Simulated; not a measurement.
# Gaps and decay in MoS2/WS2 stacks, part 2 of 3

How do the layer thicknesses change the gap of MoS2/WS2? The crystals are MoS2 3R layers and WS2 3R layers, on a common net of side 3.17 Å (+0.0 % and +0.0 % against typed lattice constants near PBE's). Layer spacings come from each crystal relaxed along the normal on that net, and the joins take the mean spacing. The stacks are then relaxed. The first steps treat the bulk crystals alone.

PBE+D3(BJ) DFT, plane waves, PAW files (the session's first sound run).

So far, gap on the k-mesh (eV): step 3 (band edges, crystal MoS2 3R layers) 0.775; step 5 (the bulk crystal and its band edges, crystal WS2 3R layers) 0.911; step 7 (band edges of the superlattice, atomic layers of each crystal 3×3) 0.794.

### Step 9. Relaxation, stack MoS2 6 / WS2 6, atomic layers of each crystal 6×6

This step: PBE+D3(BJ) DFT, plane waves, PAW files.

System of this step: MoS2 (6) / WS2 (6). The cell holds 12 atoms: 8 S, 2 Mo and 2 W. Its edges and angles: a = 3.170 Å, b = 3.170 Å, c = 24.090 Å, α = 86.2°, β = 93.8°, γ = 120.0°. Regions: 0: MoS2, 6 atoms (4 S and 2 Mo); 1: WS2, 6 atoms (4 S and 2 W). The structure's axis is c.

input.yaml reads:

```yaml
crystal:
  lattice:
    - [3.17, 0.0, 0.0]
    - [-1.585, 2.74530053, 0.0]
    - [-1.585, 0.9151001767, 24.0201018261]
  atoms:
    - { symbol: S, position: [0.3333333333, 0.6666666667, 0.0] }
    - { symbol: Mo, position: [0.0216064139, -0.0216064139, 0.0648192416] }
    - { symbol: S, position: [0.3765700307, 0.6234299693, 0.129710092] }
    - { symbol: S, position: [0.0829870143, -0.0829870143, 0.2489610428] }
    - { symbol: Mo, position: [0.7712600948, 0.2287399052, 0.3137802844] }
    - { symbol: S, position: [0.1262237116, -0.1262237116, 0.3786711348] }
    - { symbol: S, position: [0.8328447759, 0.1671552241, 0.4985343278] }
    - { symbol: W, position: [0.5212618619, 0.4787381381, 0.5637855856] }
    - { symbol: S, position: [0.8763659499, 0.1236340501, 0.6290978498] }
    - { symbol: S, position: [0.583191095, 0.416808905, 0.749573285] }
    - { symbol: W, position: [0.2716081809, -0.2716081809, 0.8148245428] }
    - { symbol: S, position: [0.626712269, 0.373287731, 0.880136807] }
kpoints:
  mp_grid: { grid: [12, 12, 2] }
scf:
  occupations: { method: fixed }
  max_iter: 120
hamiltonian:
  xc: pbe
  dispersion: d3bj
output:
  eigenvalues: false
  forces: true
relax:
  f_tol: 0.02
  max_steps: 40
```

Command:

```
$ dft run input.yaml --threads 8 --pin off --max-ram 20480MiB --backend cpu --events-out ev --progress --plain --runs-dir out
```

It took 17 s on 8 threads of Intel Xeon at 2.70GHz, shared host; peak memory 1.3 GiB.

No atom moved by 0.005 Å in the relaxation.

This step gave:

- free energy: -37913.4094 eV
- Fermi energy: 11.84 eV

The largest force component on a free atom ends at 0.0051 eV/Å.

### Step 10. Band edges of the superlattice, atomic layers of each crystal 6×6

This step: PBE DFT, plane waves, PAW files.

Another period, with its own band edges.

Edit input.yaml of step 9 so:

```diff
@@ -20,2 +20,3 @@
   mp_grid: { grid: [12, 12, 2] }
+  band_path: { path: [VBM, CBM], npoints: 24 }
 scf:
@@ -25,8 +26,6 @@
   xc: pbe
-  dispersion: d3bj
 output:
-  eigenvalues: false
-  forces: true
-relax:
-  f_tol: 0.02
-  max_steps: 40
+  eigenvalues: true
+  write_potential: true
+  write_density: true
+  volumetric_format: npy
```

Run time: 59 s. Hardware: 8 threads; peak memory 1.4 GiB.

Numbers from this step:

* free energy: -37908.1854 eV
* gap on the k-mesh: 0.7847 eV
* gap on path: 0.7760 eV, by band count; negative where bands overlap
* edge places on path: 0, 0.7226 1/A along the path

Electronic bands along the path, in eV, zero at the Fermi level (highest filled level under fixed occupations); v1 is the highest filled band, c1 the lowest empty one:

| point | v4 | v3 | v2 | v1 | c1 | c2 | c3 | c4 |
| --- | --- | --- | --- | --- | --- | --- | --- | --- |
| VBM | -1.24 | -0.31 | -0.30 | 0.00 | 1.82 | 1.82 | 1.88 | 1.88 |
| halfway | -1.22 | -0.90 | -0.88 | -0.79 | 1.37 | 1.52 | 1.56 | 1.67 |
| CBM | -1.76 | -1.71 | -1.64 | -1.58 | 0.78 | 1.16 | 1.23 | 1.47 |

The searched edges give 0.776 eV, against 0.785 eV on the mesh.

### Step 11. Minibands and complex bands along the stacking, atomic layers of each crystal 6×6

This step: PBE DFT, plane waves, PAW files; complex bands by layer matching along the plane's normal.

Edit input.yaml of step 10 so:

```diff
@@ -20,3 +20,2 @@
   mp_grid: { grid: [12, 12, 2] }
-  band_path: { path: [VBM, CBM], npoints: 24 }
 scf:
@@ -28,4 +27,6 @@
   eigenvalues: true
-  write_potential: true
-  write_density: true
-  volumetric_format: npy
+  transmission:
+    leads: [[0, 0]]
+    kpoints: [[0.0, 0.0], [0.1823, 0.1823]]
+    e_range: [-1.5, 2.28]
+    de: 0.05
```

Run time: 21 s. Hardware: 8 threads; peak memory 1.4 GiB; 2.3 min of CPU time.

Numbers from this step:

```
decay constant at the filling level, zone centre          : 0.3553 Å⁻¹
decay constant at the filling level, slowest listed point : 0.2002 Å⁻¹
```

Lower lead, k parallel (0, 0); values up to 0.7503 1/Å, a degenerate pair printed once or twice; energies at which all values exceed this have no row. Table of Im kz of the slowest decaying states by energy, zero at the highest filled level on the SCF mesh:

| energy (eV) | decay 1 (Å⁻¹) | decay 2 (Å⁻¹) | decay 3 (Å⁻¹) | decay 4 (Å⁻¹) |
| --- | --- | --- | --- | --- |
| -1.400 | 0.701 | - | - | - |
| -1.200 | 0.717 | - | - | - |
| -1.000 | 0.728 | - | - | - |
| -0.800 | 0.733 | - | - | - |
| -0.600 | 0.734 | - | - | - |
| -0.400 | 0.732 | - | - | - |
| -0.200 | 0.727 | - | - | - |
| 0.000 | 0.00361 | 0.719 | - | - |
| 0.200 | 0.241 | 0.708 | - | - |
| 0.400 | 0.355 | 0.694 | - | - |
| 0.600 | 0.486 | 0.677 | 0.681 | - |
| 0.800 | 0.558 | 0.633 | 0.657 | 0.736 |
| 1.000 | 0.604 | 0.633 | 0.633 | 0.697 |
| 1.200 | 0.605 | 0.611 | 0.648 | - |
| 1.400 | 0.570 | 0.587 | 0.614 | - |
| 1.600 | 0.493 | 0.531 | 0.617 | - |
| 1.800 | 0.263 | 0.263 | 0.482 | 0.617 |
| 2.000 | 0.213 | 0.213 | 0.430 | 0.608 |
| 2.200 | 0.118 | 0.409 | 0.601 | 0.629 |

Lower lead, k parallel (0.1823, 0.1823); values up to 0.7503 1/Å, a degenerate pair printed once or twice; energies at which all values exceed this have no row. Table of Im kz of the slowest decaying states by energy, zero at the highest filled level on the SCF mesh:

| energy (eV) | decay 1 (Å⁻¹) | decay 2 (Å⁻¹) | decay 3 (Å⁻¹) |
| --- | --- | --- | --- |
| -1.50 | 0.204 | 0.349 | 0.563 |
| -1.40 | 0.227 | 0.419 | 0.553 |
| -1.30 | 0.242 | 0.462 | 0.550 |
| -1.20 | 0.253 | 0.493 | 0.549 |
| -1.10 | 0.261 | 0.516 | 0.551 |
| -1.00 | 0.268 | 0.535 | 0.553 |
| -0.90 | 0.272 | 0.551 | 0.556 |
| -0.80 | 0.276 | 0.560 | 0.565 |
| -0.70 | 0.277 | 0.563 | 0.578 |
| -0.60 | 0.278 | 0.567 | 0.589 |
| -0.50 | 0.277 | 0.571 | 0.600 |
| -0.40 | 0.275 | 0.574 | 0.611 |
| -0.30 | 0.272 | 0.578 | 0.622 |
| -0.20 | 0.268 | 0.582 | 0.633 |
| -0.10 | 0.261 | 0.586 | 0.645 |
| 0.00 | 0.254 | 0.591 | 0.659 |
| 0.10 | 0.244 | 0.597 | 0.675 |
| 0.20 | 0.232 | 0.604 | 0.696 |
| 0.30 | 0.218 | 0.613 | 0.726 |
| 0.45 | 0.190 | 0.640 | - |
| 0.55 | 0.164 | 0.720 | - |
| 0.65 | 0.128 | 0.667 | 0.721 |
| 0.75 | 0.0619 | 0.616 | 0.723 |
| 0.85 | 0.0253 | 0.589 | 0.671 |
| 0.95 | 0.0380 | 0.567 | 0.614 |
| 1.05 | 0.544 | 0.563 | - |
| 1.15 | 0.500 | 0.535 | - |
| 1.25 | 0.441 | 0.516 | - |
| 1.35 | 0.0441 | 0.362 | 0.497 |
| 1.45 | 0.0803 | 0.281 | 0.474 |
| 1.55 | 0.0842 | 0.258 | 0.446 |
| 1.65 | 0.0538 | 0.316 | 0.397 |
| 1.75 | 0.350 | - | - |
| 1.85 | 0.0675 | 0.231 | 0.407 |
| 1.95 | 0.131 | 0.180 | 0.425 |
| 2.05 | 0.145 | 0.153 | 0.433 |
| 2.15 | 0.00791 | 0.181 | 0.437 |
| 2.25 | 0.109 | 0.181 | 0.439 |

At the listed wavevectors the last open channel is at -0.15 eV and the next at +0.80 eV on the grid. At +0.40 eV, the grid energy nearest the filling level (the middle of the gap on the SCF mesh), the slowest state at the listed wavevectors decays with κ = 0.200 Å⁻¹, its amplitude falling by e over 5.0 Å.

### Step 12. Relaxation, stack MoS2 9 / WS2 9, atomic layers of each crystal 9×9

This step: PBE+D3(BJ) DFT, plane waves, PAW files.

System of this step: MoS2 (9) / WS2 (9). The cell holds 18 atoms: 12 S, 3 Mo and 3 W. Its edges and angles: a = 3.170 Å, b = 3.170 Å, c = 36.030 Å, α = 90.0°, β = 90.0°, γ = 120.0°. Regions: 0: MoS2, 9 atoms (6 S and 3 Mo); 1: WS2, 9 atoms (6 S and 3 W). The structure's axis is c.

input.yaml reads:

```yaml
crystal:
  lattice:
    - [3.17, 0.0, 0.0]
    - [-1.585, 2.74530053, 0.0]
    - [0.0, 0.0, 36.0301527392]
  atoms:
    - { symbol: S, position: [0.3333333333, 0.6666666667, 0.0] }
    - { symbol: Mo, position: [0.0, 0.0, 0.0432128277] }
    - { symbol: S, position: [0.3333333333, 0.6666666667, 0.0864733947] }
    - { symbol: S, position: [0.0, 0.0, 0.1659740286] }
    - { symbol: Mo, position: [0.6666666667, 0.3333333333, 0.2091868563] }
    - { symbol: S, position: [0.0, 0.0, 0.2524474232] }
    - { symbol: S, position: [0.6666666667, 0.3333333333, 0.3319480571] }
    - { symbol: Mo, position: [0.3333333333, 0.6666666667, 0.3751608848] }
    - { symbol: S, position: [0.6666666667, 0.3333333333, 0.4184214518] }
    - { symbol: S, position: [0.3333333333, 0.6666666667, 0.4983302471] }
    - { symbol: W, position: [0.0, 0.0, 0.5418310856] }
    - { symbol: S, position: [0.3333333333, 0.6666666667, 0.5853725951] }
    - { symbol: S, position: [0.0, 0.0, 0.6656895519] }
    - { symbol: W, position: [0.6666666667, 0.3333333333, 0.7091903904] }
    - { symbol: S, position: [0.0, 0.0, 0.7527318999] }
    - { symbol: S, position: [0.6666666667, 0.3333333333, 0.8330488567] }
    - { symbol: W, position: [0.3333333333, 0.6666666667, 0.8765496952] }
    - { symbol: S, position: [0.6666666667, 0.3333333333, 0.9200912047] }
kpoints:
  mp_grid: { grid: [12, 12, 2] }
scf:
  occupations: { method: fixed }
  max_iter: 120
hamiltonian:
  xc: pbe
  dispersion: d3bj
output:
  eigenvalues: false
  forces: true
relax:
  f_tol: 0.02
  max_steps: 40
```

The job ended after 18 s (8 threads; peak memory 1.8 GiB).

Hardly anything moved in the relaxation; the energy changed by under 0.2 meV an atom.

The largest force component on a free atom ends at 0.0052 eV/Å.

### Step 13. Band edges of the superlattice, atomic layers of each crystal 9×9

This step: PBE DFT, plane waves, PAW files.

Edit input.yaml of step 12 so:

```diff
@@ -26,2 +26,3 @@
   mp_grid: { grid: [12, 12, 2] }
+  band_path: { path: [VBM, CBM], npoints: 24 }
 scf:
@@ -31,8 +32,6 @@
   xc: pbe
-  dispersion: d3bj
 output:
-  eigenvalues: false
-  forces: true
-relax:
-  f_tol: 0.02
-  max_steps: 40
+  eigenvalues: true
+  write_potential: true
+  write_density: true
+  volumetric_format: npy
```

Wall time 74 s (8 threads); peak memory 2 GiB.

The searched edges give 0.745 eV, under the 0.768 eV of the mesh, which misses an edge.

Between step 7 and this run (18 atoms and atomic layers of each crystal 9×9) the value for the gap on the k-mesh moves from 0.794 eV to 0.768 eV.

### Step 14. Minibands and complex bands along the stacking, atomic layers of each crystal 9×9

This step: PBE DFT, plane waves, PAW files; complex bands by layer matching along the plane's normal.

Edit input.yaml of step 13 so:

```diff
@@ -26,3 +26,2 @@
   mp_grid: { grid: [12, 12, 2] }
-  band_path: { path: [VBM, CBM], npoints: 24 }
 scf:
@@ -34,4 +33,6 @@
   eigenvalues: true
-  write_potential: true
-  write_density: true
-  volumetric_format: npy
+  transmission:
+    leads: [[0, 0]]
+    kpoints: [[0.0, 0.0], [0.1823, 0.1823]]
+    e_range: [-1.5, 2.25]
+    de: 0.05
```

The job ended after 27 s (8 threads; peak memory 1.9 GiB; 3 min of CPU time).

Lower lead, k parallel (0, 0); values up to 0.5002 1/Å, a degenerate pair printed once or twice; energies at which all values exceed this have no row. The Im kz of the slowest decaying states by energy, zero at the highest filled level on the SCF mesh:

| energy (eV) | decay 1 (Å⁻¹) | decay 2 (Å⁻¹) |
| --- | --- | --- |
| -1.50 | - | - |
| -1.40 | - | - |
| -1.30 | 0.00968 | - |
| -1.20 | - | - |
| -1.10 | - | - |
| -1.05 | - | - |
| -0.95 | - | - |
| -0.85 | 0.0113 | - |
| -0.75 | - | - |
| -0.65 | - | - |
| -0.55 | - | - |
| -0.45 | - | - |
| -0.35 | - | - |
| -0.25 | - | - |
| -0.15 | 0.00948 | - |
| -0.10 | - | - |
| 0.00 | 0.00469 | - |
| 0.10 | 0.177 | - |
| 0.20 | 0.246 | - |
| 0.30 | 0.305 | - |
| 0.40 | 0.361 | - |
| 0.50 | 0.420 | - |
| 1.60 | 0.497 | - |
| 1.70 | 0.419 | 0.495 |
| 1.80 | 0.250 | 0.466 |
| 1.85 | 0.240 | 0.449 |
| 1.95 | 0.264 | 0.417 |
| 2.05 | 0.156 | 0.405 |
| 2.15 | 0.0320 | 0.401 |
| 2.25 | 0.0994 | 0.443 |

At the listed wavevectors the last open channel is at -0.10 eV and the next at +0.75 eV on the grid. At +0.40 eV, the grid energy nearest the filling level (the middle of the gap on the SCF mesh), the slowest state at the listed wavevectors decays with κ = 0.198 Å⁻¹, its amplitude falling by e over 5.0 Å.

### Step 15. Relaxation, stack MoS2 12 / WS2 12, atomic layers of each crystal 12×12

This step: PBE+D3(BJ) DFT, plane waves, PAW files.

System of this step: MoS2 (12) / WS2 (12). The cell holds 24 atoms: 16 S, 4 Mo and 4 W. Cell: a = 3.170 Å, b = 3.170 Å, c = 48.075 Å, α = 91.9°, β = 88.1°, γ = 120.0°. Regions: 0: MoS2, 12 atoms (8 S and 4 Mo); 1: WS2, 12 atoms (8 S and 4 W). The structure's axis is c.

input.yaml reads:

```yaml
crystal:
  lattice:
    - [3.17, 0.0, 0.0]
    - [-1.585, 2.74530053, 0.0]
    - [1.585, -0.9151001767, 48.0402036523]
  atoms:
    - { symbol: S, position: [0.3333333333, 0.6666666667, 0.0] }
    - { symbol: Mo, position: [-0.0108032069, 0.0108032069, 0.0324096208] }
    - { symbol: S, position: [0.3117149847, 0.6882850153, 0.064855046] }
    - { symbol: S, position: [-0.0414935071, 0.0414935071, 0.1244805214] }
    - { symbol: Mo, position: [0.6143699526, 0.3856300474, 0.1568901422] }
    - { symbol: S, position: [-0.0631118558, 0.0631118558, 0.1893355674] }
    - { symbol: S, position: [0.5836796524, 0.4163203476, 0.2489610428] }
    - { symbol: Mo, position: [0.2395431121, 0.7604568879, 0.2813706636] }
    - { symbol: S, position: [0.5620613037, 0.4379386963, 0.3138160888] }
    - { symbol: S, position: [0.2088528119, 0.7911471881, 0.3734415642] }
    - { symbol: Mo, position: [-0.1352837283, 0.1352837283, 0.405851185] }
    - { symbol: S, position: [0.1872344633, 0.8127655367, 0.4382966102] }
    - { symbol: S, position: [-0.1660760689, 0.1660760689, 0.4982282067] }
    - { symbol: W, position: [0.4897153881, 0.5102846119, 0.5308538356] }
    - { symbol: S, position: [-0.1878366559, 0.1878366559, 0.5635099677] }
    - { symbol: S, position: [0.4587507716, 0.5412492284, 0.6237476853] }
    - { symbol: W, position: [0.1145422286, 0.8854577714, 0.6563733142] }
    - { symbol: S, position: [0.4369901846, 0.5630098154, 0.6890294463] }
    - { symbol: S, position: [0.083577612, 0.916422388, 0.7492671639] }
    - { symbol: W, position: [-0.2606309309, 0.2606309309, 0.7818927928] }
    - { symbol: S, position: [0.061817025, 0.938182975, 0.8145489249] }
    - { symbol: S, position: [-0.2915955475, 0.2915955475, 0.8747866425] }
    - { symbol: W, position: [0.3641959095, 0.6358040905, 0.9074122714] }
    - { symbol: S, position: [-0.3133561345, 0.3133561345, 0.9400684035] }
kpoints:
  mp_grid: { grid: [12, 12, 2] }
scf:
  occupations: { method: fixed }
  max_iter: 120
hamiltonian:
  xc: pbe
  dispersion: d3bj
output:
  eigenvalues: false
  forces: true
relax:
  f_tol: 0.02
  max_steps: 40
```

The job ended after 1.7 min (8 threads; peak memory 4.3 GiB; 13 min of CPU time).

Hardly anything moved in the relaxation; the energy changed by under 0.2 meV an atom.

The largest force component on a free atom ends at 0.0052 eV/Å.

### Step 16. Band edges of the superlattice, atomic layers of each crystal 12×12

This step: PBE DFT, plane waves, PAW files.

Edit input.yaml of step 15 so:

```diff
@@ -32,2 +32,3 @@
   mp_grid: { grid: [12, 12, 2] }
+  band_path: { path: [VBM, CBM], npoints: 24 }
 scf:
@@ -37,8 +38,6 @@
   xc: pbe
-  dispersion: d3bj
 output:
-  eigenvalues: false
-  forces: true
-relax:
-  f_tol: 0.02
-  max_steps: 40
+  eigenvalues: true
+  write_potential: true
+  write_density: true
+  volumetric_format: npy
```

It took 5.4 min on 8 threads; peak memory 4.5 GiB.

The electronic bands at the labelled points (eV, zero at the Fermi level (highest filled level under fixed occupations); v1 is the highest filled band, c1 the lowest empty one):

| point | v4 | v3 | v2 | v1 | c1 | c2 | c3 | c4 |
| --- | --- | --- | --- | --- | --- | --- | --- | --- |
| VBM | -0.32 | -0.13 | -0.09 | 0.00 | 1.78 | 1.78 | 1.81 | 1.81 |
| halfway | -0.90 | -0.87 | -0.83 | -0.80 | 1.32 | 1.40 | 1.46 | 1.51 |
| CBM | -1.68 | -1.65 | -1.62 | -1.59 | 0.72 | 0.87 | 0.97 | 1.15 |

The searched edges give 0.718 eV, under the 0.742 eV of the mesh, which misses an edge.

Between step 7 and this run (24 atoms and atomic layers of each crystal 12×12) the value for the gap on the k-mesh moves from 0.794 eV to 0.742 eV.

### Step 17. Minibands and complex bands along the stacking, atomic layers of each crystal 12×12

This step: PBE DFT, plane waves, PAW files; complex bands by layer matching along the plane's normal.

Edit input.yaml of step 16 so:

```diff
@@ -32,3 +32,2 @@
   mp_grid: { grid: [12, 12, 2] }
-  band_path: { path: [VBM, CBM], npoints: 24 }
 scf:
@@ -40,4 +39,6 @@
   eigenvalues: true
-  write_potential: true
-  write_density: true
-  volumetric_format: npy
+  transmission:
+    leads: [[0, 0]]
+    kpoints: [[0.0, 0.0], [0.1823, -0.3646]]
+    e_range: [-1.5, 2.22]
+    de: 0.05
```

Wall time 79 s (8 threads); peak memory 4.6 GiB.

Lower lead, k parallel (0, 0); values up to 0.3751 1/Å, a degenerate pair printed once or twice; energies at which all values exceed this have no row. Table of Im kz of the slowest decaying states by energy, zero at the highest filled level on the SCF mesh:

| energy (eV) | decay 1 (Å⁻¹) | decay 2 (Å⁻¹) |
| --- | --- | --- |
| -1.50 | - | - |
| -1.45 | - | - |
| -1.35 | 0.00619 | - |
| -1.30 | 0.00933 | - |
| -1.25 | - | - |
| -1.20 | - | - |
| -1.10 | - | - |
| -1.05 | - | - |
| -1.00 | 0.0129 | - |
| -0.90 | - | - |
| -0.85 | - | - |
| -0.80 | - | - |
| -0.70 | - | - |
| -0.65 | - | - |
| -0.60 | - | - |
| -0.55 | - | - |
| -0.45 | - | - |
| -0.40 | - | - |
| -0.35 | - | - |
| -0.25 | - | - |
| -0.20 | 0.00817 | - |
| -0.15 | - | - |
| -0.05 | 0.0497 | - |
| 0.00 | 0.00683 | - |
| 0.05 | 0.138 | - |
| 0.10 | 0.183 | - |
| 0.20 | 0.252 | - |
| 0.25 | 0.282 | - |
| 0.30 | 0.310 | - |
| 0.40 | 0.366 | - |
| 1.75 | 0.332 | 0.332 |
| 1.80 | 0.235 | 0.235 |
| 1.90 | 0.223 | 0.223 |
| 1.95 | 0.237 | - |
| 2.00 | 0.189 | 0.189 |
| 2.05 | 0.126 | 0.126 |
| 2.15 | 0.0163 | 0.0165 |
| 2.20 | 0.0969 | 0.0969 |

At the listed wavevectors the last open channel is at -0.15 eV and the next at +0.85 eV on the grid. At +0.35 eV, the grid energy nearest the filling level (the middle of the gap on the SCF mesh), the slowest state at the listed wavevectors decays with κ = 0.206 Å⁻¹, its amplitude falling by e over 4.9 Å.

### Step 18. Relaxing the interfaces, stack MoS2 15 / WS2 15, atomic layers of each crystal 15×15

This step: PBE+D3(BJ) DFT, plane waves, PAW files.

System of this step: MoS2 (15) / WS2 (15). The cell holds 30 atoms: 20 S, 5 Mo and 5 W. Its edges and angles: a = 3.170 Å, b = 3.170 Å, c = 60.078 Å, α = 88.5°, β = 91.5°, γ = 120.0°. Regions: 0: MoS2, 15 atoms (10 S and 5 Mo); 1: WS2, 15 atoms (10 S and 5 W). The structure's axis is c.

input.yaml reads:

```yaml
crystal:
  lattice:
    - [3.17, 0.0, 0.0]
    - [-1.585, 2.74530053, 0.0]
    - [-1.585, 0.9151001767, 60.0502545653]
  atoms:
    - { symbol: S, position: [0.3333333333, 0.6666666667, 0.0] }
    - { symbol: Mo, position: [0.0086425655, -0.0086425655, 0.0259276966] }
    - { symbol: S, position: [0.3506280123, 0.6493719877, 0.0518840368] }
    - { symbol: S, position: [0.0331948057, -0.0331948057, 0.0995844171] }
    - { symbol: Mo, position: [0.7085040379, 0.2914959621, 0.1255121138] }
    - { symbol: S, position: [0.0504894846, -0.0504894846, 0.1514684539] }
    - { symbol: S, position: [0.7330562781, 0.2669437219, 0.1991688343] }
    - { symbol: Mo, position: [0.4083655103, 0.5916344897, 0.2250965309] }
[... 18 atom lines left out ...]
    - { symbol: S, position: [0.95054638, 0.04945362, 0.8516391399] }
    - { symbol: S, position: [0.633276438, 0.366723562, 0.899829314] }
    - { symbol: W, position: [0.3086432724, -0.3086432724, 0.9259298171] }
    - { symbol: S, position: [0.6506849076, 0.3493150924, 0.9520547228] }
kpoints:
  mp_grid: { grid: [12, 12, 2] }
scf:
  occupations: { method: fixed }
  max_iter: 120
hamiltonian:
  xc: pbe
  dispersion: d3bj
output:
  eigenvalues: false
  forces: true
relax:
  f_tol: 0.02
  max_steps: 40
```

The job ended after 2.2 min (8 threads; peak memory 6.3 GiB).

The largest force component on a free atom ends at 0.0053 eV/Å.

(Part 2 of 3 ends here.)

[Logs are printed without paths, hosts, clocks, repeated set-up lines and the standing remarks that a program may print on its own settings, such as how far it seeks lower states.]

[Hosts, paths, dates, database ids (printed as entryN), source tags and the programs' standing remarks are cut or masked in the printed files.]
